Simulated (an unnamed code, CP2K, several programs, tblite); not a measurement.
Energy against volume for antifluorite Cu₂O, at fixed shape and fractional coordinates, computed by several methods (PBE and r2SCAN, where shown, with plane waves in the unnamed code); the cell shown is that of r2SCAN. The symmetry is Fm-3m (No. 225, cubic); conventional cell a = 5.093 Å, 11.01 Å³ an atom. O has 8 Cu at 2.21 Å; Cu has 4 O at 2.21 Å. Computed, not measured; no magnetism was allowed, and whether the structure is a known phase isn't checked. Energies count from each curve's lowest point; fits are third-order Birch-Murnaghan.

```cif
data_structure
_symmetry_space_group_name_H-M 'Fm-3m'
_symmetry_Int_Tables_number 225
_cell_length_a 5.0926
_cell_length_b 5.0926
_cell_length_c 5.0926
_cell_angle_alpha 90.000
_cell_angle_beta 90.000
_cell_angle_gamma 90.000
_cell_volume 132.07
loop_
_atom_site_label
_atom_site_type_symbol
_atom_site_symmetry_multiplicity
_atom_site_Wyckoff_symbol
_atom_site_fract_x
_atom_site_fract_y
_atom_site_fract_z
_atom_site_occupancy
O1 O 4 a 0.00000 0.00000 0.00000 1
Cu1 Cu 8 c 0.25000 0.75000 0.75000 1
```

**Question.** GFN1-xTB (tblite), on the shape of the cell shown, as a cluster of 96 atoms at the zone centre, gives
```
V (Å³/atom)  E (meV/atom)
      9.685        211.31
     10.346         89.71
     11.006         24.46
     11.666          0.00
     12.327          5.43
```
What equilibrium volume and bulk modulus follow?

**Answer.** V₀ = 11.85 Å³ an atom and B₀ = 118 GPa.

light PBE (260 eV and a coarse mesh), on the shape of the cell shown:
```tsv
V (Å³/atom)	E (meV/atom)
10.126	134.31
10.566	72.32
11.006	62.27
11.446	90.99
11.886	0.00
12.327	119.85
```
The points scatter about the fit by more than 0.3 meV an atom, since at so low a cutoff the number of plane waves jumps with the volume, so no fit is quoted.

PBE/DZVP (CP2K), on the shape of the cell shown:

| V (Å³/atom) | E (meV/atom) |
| --- | --- |
| 9.685 | 167.20 |
| 10.346 | 63.29 |
| 11.006 | 13.40 |
| 11.666 | 0.00 |
| 12.327 | 13.75 |

V₀ = 11.62 Å³ an atom and B₀ = 114 GPa.

**Question.** r2SCAN, on the shape of its own relaxed cell, gives
```csv
V (Å³/atom),E (meV/atom)
10.346,19.11
10.676,4.49
11.006,0.00
11.336,4.07
11.666,15.34
```
What equilibrium volume and bulk modulus follow?

**Answer.** V₀ = 11.00 Å³ an atom and B₀ = 138 GPa.

**Question.** PBE, on the shape of its own relaxed cell, gives

| V (Å³/atom) | E (meV/atom) |
| --- | --- |
| 10.821 | 17.11 |
| 11.167 | 3.97 |
| 11.512 | 0.00 |
| 11.858 | 3.66 |
| 12.203 | 13.79 |

What equilibrium volume and bulk modulus follow?

**Answer.** V₀ = 11.51 Å³ an atom and B₀ = 118 GPa.

Wall times, where recorded: PBE single point in the unnamed code (11 runs, 3 atoms), 0.66 to 1.8 s each on 2 threads; r2SCAN single point in the unnamed code (5 runs, 3 atoms), 4.1 to 4.2 s each on 2 threads. They ran on Arm Neoverse N1. Each time covers all that its run computed. The hosts were shared, so the times are rough. The unnamed code was a development build.
